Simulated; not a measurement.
This log comes from an electronic-structure code, run on MgSe built on the zincblende prototype. The geometry is the r2SCAN minimum.

The cell:
```
Mg Se
1.0
     0.00000    2.97354    2.97354
     2.97354    0.00000    2.97354
     2.97354    2.97354    0.00000
Mg Se
1 1
Direct
  0.00000 0.00000 0.00000
  0.25000 0.25000 0.25000
```

Main lines of the log:
```
scf.n_extra_bands = 4 over 13 filled bands (N_el = 26.0): the run solves 17 bands
Pseudopotential: Mg, paw, valence charge 10, recommended cutoff 420 eV (normal)
Pseudopotential: Se, paw, valence charge 16, recommended cutoff 420 eV (normal)
Functional definition: SPW92
Crystal: 2 atoms, lattice volume = 52.584 Å³
Basis set: ecut = 420 eV, 965 PW (Γ)
Symmetry: 24 space group operations
Space group: F-43m (ITA 216)
k-points: 29 of 512 (time reversal used)
NSCF: frozen V_eff on 6 k-points
SCF converged after 6 iterations
Free energy (F): -7287.325657 eV
Fermi energy:    3.911423 eV
--- Forces (eV/Å), atoms counted from 1 ---
  atom   1  Mg      0.00000      0.00000      0.00000
  atom   2  Se      0.00000      0.00000      0.00000
--- Stress (GPa, compression-positive) ---
       -1.800565       0.000000       0.000000
        0.000000      -1.800565       0.000000
        0.000000       0.000000      -1.800565
  P = ⅓ Tr σ = -1.8006 GPa (-18.006 kbar)
--- Band table (eV; the first three rows and the last of 29) ---
  k-point 0: bands = […, -37.1824, -37.1824, -7.7656, 3.9114, 3.9114, 3.9114, 6.2927, 10.9125, 10.9125, 10.9125]
  k-point 1: bands = […, -37.1825, -37.1825, -7.6927, 3.1047, 3.8505, 3.8505, 7.0627, 10.7295, 11.0862, 11.0862]
  k-point 2: bands = […, -37.1826, -37.1826, -7.5058, 1.8919, 3.7141, 3.7141, 7.8749, 10.9158, 11.1728, 11.1728]
  k-point 28: bands = […, -37.1833, -37.1831, -7.0214, 1.3954, 2.0060, 2.4917, 8.9779, 10.8994, 11.2750, 11.4732]
```

The file bands.tsv (bands near the Fermi energy, numbered from 0, rounded):
```tsv
# k_distance	band_8	band_9	band_10	band_11	band_12	band_13	band_14	band_15	band_16
# fermi_ev = 3.911423
# [0, 0, 0] at k_distance = 0.000000
# [-0.5, -0.5, 0] at k_distance = 1.056515
# [-0.375, -0.375, 0.25] at k_distance = 1.430050
# [-0.375, 0, 0.375] at k_distance = 2.077031
# [0, 0, 0.5] at k_distance = 2.724012
# [-0.5, -0.25, 0.25] at k_distance = 3.471081
# levels_relative_to = fermi_ev
0.000	-41.094	-11.677	0.000	0.000	0.000	2.381	7.001	7.001	7.001
1.057	-41.095	-10.939	-2.980	-1.119	-1.119	3.273	4.738	10.464	11.050
1.430	-41.094	-10.950	-2.676	-1.962	-0.889	4.149	6.237	8.909	9.314
2.077	-41.094	-10.950	-2.676	-1.962	-0.889	4.149	6.237	8.909	9.314
2.724	-41.094	-11.120	-3.253	-0.369	-0.369	4.020	6.823	6.823	7.978
3.471	-41.095	-10.933	-2.516	-1.905	-1.420	5.066	6.988	7.364	7.562
```
In order the rows are Γ, X, U, K, L, W.

**Question.** Which of these blocks stood in the input: relax, gw, phonons, dielectric, magnetization (spin_orbit)?

**Answer.** None of them. A single point prints forces and stress when the output block asks for them.

**Question.** Which k mesh was typed?

**Answer.** 8×8×8, Γ-centred.

**Question.** How were the bands filled?

**Answer.** Fixed occupations.

Command: `dft run input.yaml --threads 2 --pin off --max-ram 2211MiB --backend cpu --events-out ev --progress --plain --runs-dir out`. Wall time 1.4 s on 2 threads of Intel(R) Xeon(R) Platinum 8375C CPU @ 2.90GHz (Ice Lake), with other jobs on the host, load about 0.6 per core; peak host memory 0.36 GiB.

No spin polarisation and no zero-point or thermal motion; the cell was built from a prototype and may be hypothetical.

Spin-orbit coupling is left out.
